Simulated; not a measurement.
```cif
data_structure
_symmetry_space_group_name_H-M 'P 1'
_symmetry_Int_Tables_number 1
_cell_length_a 4.6871
_cell_length_b 4.6871
_cell_length_c 4.6871
_cell_angle_alpha 33.043
_cell_angle_beta 33.043
_cell_angle_gamma 33.043
_cell_volume 27.25
loop_
_atom_site_label
_atom_site_type_symbol
_atom_site_fract_x
_atom_site_fract_y
_atom_site_fract_z
_atom_site_occupancy
Co1 Co 0.00000 0.00000 0.00000 1
Li1 Li 0.50000 0.50000 0.50000 1
O1 O 0.25000 0.25000 0.25000 1
O2 O 0.75000 0.75000 0.75000 1
```

RPA correlation and exact exchange on PBE orbitals, all-electron datasets in plane waves (scalar-relativistic, Gaussian nuclei); 4×4×4 mesh, wave cutoff 3300 eV, correlation extrapolated to infinite response cutoff from cutoffs up to 280 eV, 46 electrons, all correlated, 187 empty bands, long-wavelength term: optical limit. The band count ends below the top response cutoff.

The cell is then scaled evenly to 1.128 times this volume.

Energy change of the cell: PBE -0.358 eV (mean pressure +16.5 GPa); the Hartree-Fock expression on these orbitals +0.103 eV (mean pressure -4.7 GPa).

Problem. What change follows for RPA correlation and the RPA total?

Solution. RPA correlation: -0.413 eV (mean pressure +19.0 GPa). The RPA total: -0.310 eV (mean pressure +14.3 GPa).

This ran on a trial build of the method. The cell is a model at fixed atoms and needn't be the relaxed known crystal. The correlation step scatters with the plane-wave count, here by about 0.09 eV. The mesh is coarse, so these steps aren't converged.
